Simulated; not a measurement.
Calculated with an electronic-structure code: VO$_{2}$, settings compared

Run with:

```bash
dft run input.yaml --threads 1 --pin off --max-ram 2560MiB --backend cpu --events-out ev --progress --plain --runs-dir out
```

The input file (plane waves):

```yaml
crystal:
  lattice:
    - [4.64856923, 0.0, 0.0]
    - [0.0, 4.64856923, 0.0]
    - [0.0, 0.0, 3.05574478]
  atoms:
    - { symbol: V, position: [0.0, 0.0, 0.0], spin: -0.9 }
    - { symbol: V, position: [0.5, 0.5, 0.5], spin: -0.9 }
    - { symbol: O, position: [0.304, 0.304, 0.0] }
    - { symbol: O, position: [0.696, 0.696, 0.0] }
    - { symbol: O, position: [0.804, 0.196, 0.5] }
    - { symbol: O, position: [0.196, 0.804, 0.5] }
kpoints:
  mp_grid: { grid: [4, 4, 6], shift: [0, 0, 0] }
magnetization:
  spin_polarized: true
scf:
  occupations: { method: gaussian, width: 0.0185 }
hamiltonian:
  pseudopotentials: { kind: paw }
  xc: pbe
basis:
  ecutwfc: 420
output:
  forces: true
  stress: true
  eigenvalues: true
```

Origin of the cell: a known structure type with other elements, at an estimated volume, so it need not be a known compound.

Output of this run (shortened):

```
Pseudopotentials: kind: paw
Pseudopotential: V, paw, valence charge 13, recommended cutoff 420 eV (normal), V.paw
Pseudopotential: O, paw, valence charge 6, recommended cutoff 420 eV (normal), O.paw
Functional definition: PBE
  exchange = pbe_x(kappa = kappa, mu = beta*pi^2/3)
  correlation = pbe_c(beta = beta)
Crystal: 6 atoms, lattice volume = 66.032 Å³
Basis set: ecut = 420 eV, 1275 PW (Γ), exchange–correlation on 64×64×48 points (8 copies of the dense FFT grid, shifted against one another)
Bands: 32, of which v1, the nominal top of the filled ones, is band 25 counted from 1 (24 counted from 0)
Symmetry: 16 space group operations
Space group: P42/mnm (ITA 136), of the structure as read, at distance tolerance 4.0e-5 Å
Magnetic group: BNS 136.495 (UNI 1155), of the structure as read, at distance tolerance 4.0e-5 Å
[… 7 lines left out …]
Starting moments: Σ|m| = 1.8 μB on 2 of 6 sites
Functional: x = pbe(κ = 0.804, μ = 0.219515), c = pbe(β = 0.066725)
SCF iter   1: F=—  HF=-8098.467029 eV  Δρ=3.09e-2  dr2=1.00e0  dr2_m=2.25e-1  M=-2.000 μB ∫|m|=2.407 μB
SCF iter   2: F=—  HF=-8098.261459 eV  Δρ=2.47e-2  dr2=6.64e-1  dr2_m=1.29e-1  M=-2.000 μB ∫|m|=2.476 μB
SCF iter   3: F=—  HF=-8098.156723 eV  Δρ=7.63e-3  dr2=1.27e-1  dr2_m=1.64e-3  M=-2.000 μB ∫|m|=2.653 μB
SCF iter   4: F=—  HF=-8098.132365 eV  Δρ=4.25e-3  dr2=3.02e-2  dr2_m=1.17e-3  M=-2.000 μB ∫|m|=2.680 μB  defer=77
SCF iter   5: F=—  HF=-8098.164514 eV  Δρ=2.05e-3  dr2=9.23e-3  dr2_m=2.48e-4  M=-2.000 μB ∫|m|=2.693 μB  defer=77
[… 3 lines left out …]
SCF iter   9: F=—  HF=-8098.184810 eV  Δρ=8.59e-5  dr2=1.24e-5  dr2_m=3.95e-7  M=-2.000 μB ∫|m|=2.695 μB  defer=77
SCF iter  10: F=—  HF=-8098.184697 eV  Δρ=5.82e-5  dr2=5.84e-6  dr2_m=8.31e-8  M=-2.000 μB ∫|m|=2.695 μB  defer=77
SCF iter  11: F=—  HF=-8098.184698 eV  Δρ=2.39e-5  dr2=1.09e-6  dr2_m=1.15e-8  M=-2.000 μB ∫|m|=2.695 μB  defer=77
SCF iter  12: F=—  HF=-8098.184699 eV  Δρ=6.46e-6  dr2=7.41e-8  dr2_m=1.23e-9  M=-2.000 μB ∫|m|=2.695 μB  defer=77
SCF iter  13: F=-8098.184699 eV  HF=-8098.184699 eV  Δρ=1.23e-6  dr2=3.03e-9  dr2_m=3.55e-11  M=-2.000 μB ∫|m|=2.695 μB
SCF 1 converged in 13 iterations: F = -8098.184699 eV  dr2 = 3.03e-9
SCF converged after 13 iterations
Magnetization: -2.0000 μB (24.0000 up, 26.0000 down)
Absolute magnetization: 2.6947 μB (∫|ρ↑−ρ↓|, with the PAW one-centre terms)
Spin contamination: 0.0658 ħ² per cell (⟨S²⟩ above its minimum at these occupations)
Per-site moments (μB) at R_I (Å): [(-0.914282, 0.824388), (-0.914282, 0.824388), (0.080096, 0.824388), (0.080096, 0.824388), (0.080096, 0.824388), (0.080096, 0.824388)]
Free energy (F): -8098.184699 eV
Harris-Foulkes:  -8098.184699 eV  (|F-HF|=2.71e-9)
Internal energy: -8098.183864 eV  (E = F + TS)
E sigma→0 (E₀):  -8098.184281 eV
Entropy (-TS):   -0.000835 eV (-0.139 meV/atom)
Fermi energy:    9.074621 eV
--- Per-component energies (eV) ---
  E_band       = -519.165774
  E_kinetic    = 1354.868100
  E_local      = -3744.441809  (includes V_loc(G=0)·N_el)
  E_nonlocal   = 91.307623
  E_hartree    = 1502.320401
  E_xc         = -551.441540
  E_vxc        = -701.068114  (∫ρ·V_xc dr)
  E_paw        = -2849.172968  (= ΣΔE_a)
  E_vpaw       = -524.480832  (= ΣTr[D̂ρ^β])
  E_aug_tail   = 0.010282  (compensation charges beyond the density's cutoff)
  E_ewald      = -3901.633952
  E_smearing   = -0.000835  (= −TS)
  Σ components = -8098.184699   (vs F -8098.184699, Δ=0.00e0)
[… 2 lines left out …]
  atom   2  V      0.000000     0.000000     0.000000
  atom   3  O      0.073971     0.073971     0.000000
  atom   4  O     -0.073971    -0.073971     0.000000
  atom   5  O      0.073971    -0.073971     0.000000
  atom   6  O     -0.073971     0.073971     0.000000
  max |Σ_I F_I| component: 2.78e-17 eV/Å
--- Stress (GPa, compression-positive) ---
      -14.553049       0.000000       0.000000
        0.000000     -14.553049       0.000000
        0.000000       0.000000     -30.671621
  P = ⅓ Tr σ = -19.9259 GPa (-199.259 kbar)
```

The same input was run again with these changes:

1. `kpoints.mp_grid.shift` [0, 0, 0] → [0.5, 0.5, 0.5]; `scf.convergence.dr2_threshold` default → 1.0e-08
2. `scf.mixing.algorithm` default → anderson; `scf.mixing.beta` default → 0.7; `hamiltonian.xc` pbe → revpbe
3. `scf.n_extra_bands` default → 0; `scf.occupations` { method: gaussian, width: 0.0185 } → { method: fermi_dirac, width: 0.3 }; `scf.max_iter` default → 50

```csv
run,end,SCF iterations,P (GPa),max force component (eV/Å),moment (μB),ΔE(σ→0) (meV/atom)
base,converged,13,-19.93,0.074,2.00,0
1,converged,15,-19.89,0.090,2.00,0.85
2,converged,13,-16.35,0.060,2.00,–
3,input refused,0,–,–,–,–
```

Energies are compared only where functional, datasets, charge and starting cell are the same.

Caveats of the base run: one start, so the magnetic state may not be the lowest; the k mesh is coarse if the cell is a metal.

Run 2: forces of this functional can be a tenth off on datasets made under PBE.

Time of the base run: 6.4 s on 1 thread of Intel(R) Xeon(R) Platinum 8488C (Sapphire Rapids), on a shared host, peak memory 0.46 GiB, from the program's own first density.
